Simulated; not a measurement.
**Pressure against volume in SiSn7**

The structure comes from a generated guess, relaxed at this level; another structure or a mixture of phases may lie lower.

These are results of DFT PBE, scalar-relativistic, plane waves, PAW, not measurements. Cutoff 420 eV, Γ-centred 6×6×6 mesh (8-atom cell), Gaussian smearing of 0.10 eV, no spin polarisation.

```xyz
8
Lattice="6.5062 0.0000 0.0000 0.0000 6.5062 0.0000 0.0000 0.0000 6.5062" Properties=species:S:1:pos:R:3 pbc="T T T"
Si    0.0000    0.0000    0.0000
Sn    1.5522    1.5522    1.5522
Sn    0.0000    3.2531    3.2531
Sn    3.2531    3.2531    0.0000
Sn    3.2531    0.0000    3.2531
Sn    4.9540    1.5522    4.9540
Sn    4.9540    4.9540    1.5522
Sn    1.5522    4.9540    4.9540
```

The cell was set to several volumes, with shape and atoms relaxed at each where symmetry leaves them free. Pressure is positive in compression, and energies count from the lowest row. No row has a gap on its mesh.

| row | V (Å³/atom) | P (GPa) | ΔE (meV/atom) |
| --- | --- | --- | --- |
| 1 | 30.296 | 6.86 | 77.8 |
| 2 | 31.329 | 4.67 | 40.8 |
| 3 | 32.362 | ? | ? |
| 4 | 33.394 | 1.28 | 3.9 |
| 5 | 34.427 | 0.00 | 0.0 |
| 6 | 35.460 | -1.08 | 3.7 |
| 7 | 36.493 | -1.98 | 13.6 |
| 8 | 37.870 | -2.96 | 35.0 |

Question: Find B = −V·ΔP/ΔV from rows 4 and 6 and from rows 1 and 2, and from the two its slope B′ and its value B0 at zero pressure.

Answer: Rows 4 and 6 give −(33.394 + 35.460)/2 × (-1.08 − (1.28))/(35.460 − 33.394) = 39.3 GPa at a mean pressure of 0.10 GPa. Rows 1 and 2 give −(30.296 + 31.329)/2 × (4.67 − (6.86))/(31.329 − 30.296) = 65.3 GPa at a mean pressure of 5.77 GPa. So B′ = (65.3 − 39.3)/(5.77 − (0.10)) = 4.59 and B0 = 39.3 − 4.59 × (0.10) = 38.8 GPa. A third-order Birch–Murnaghan fit to all the energies gives B0 = 39.2 GPa and B′ = 5.0.

Question: Estimate the pressure and energy of row 3.

Answer: From row 5, V0 = 34.427 × (1 + (0.00)/38.8) = 34.427 Å³/atom. Murnaghan's form P = (B0/B′)·[(V0/V)^B′ − 1] gives (38.8/4.59) × [(34.427/32.362)^4.59 − 1] = 2.78 GPa; the computed pressure is 2.82 GPa, so the estimate is off by -0.04 GPa. The work of compression from row 4, with the mean of the two pressures, gives ΔE = 3.9 + (2.78 + 1.28)/2 × (33.394 − 32.362)/160.2 × 1000 = 17.0 meV/atom (1 eV/Å³ = 160.2 GPa); the computed value is 16.9 meV/atom.

The zero gap may come from the functional, which often closes small gaps. All volumes keep the k mesh of the relaxed cell. A later test with randomly moved atoms came back to the same energy, though modes that don't fit the test's cell weren't probed.

Wall-clock times with 8 atoms in the input, where recorded: PBE relaxation (7 runs), 44 s to 2.3 min each; PBE cell relaxation (2 runs), 28 s to 2 min each. They ran on one thread of Intel Xeon Platinum 8259CL (Skylake/Cascade Lake). Launch command: `dft run input.yaml --threads 1 --pin off --max-ram 2560MiB --backend cpu --events-out ev --progress --plain --runs-dir out`. The times give a sense of scale, and aren't a controlled comparison. The hosts were shared, and the program was a development build.
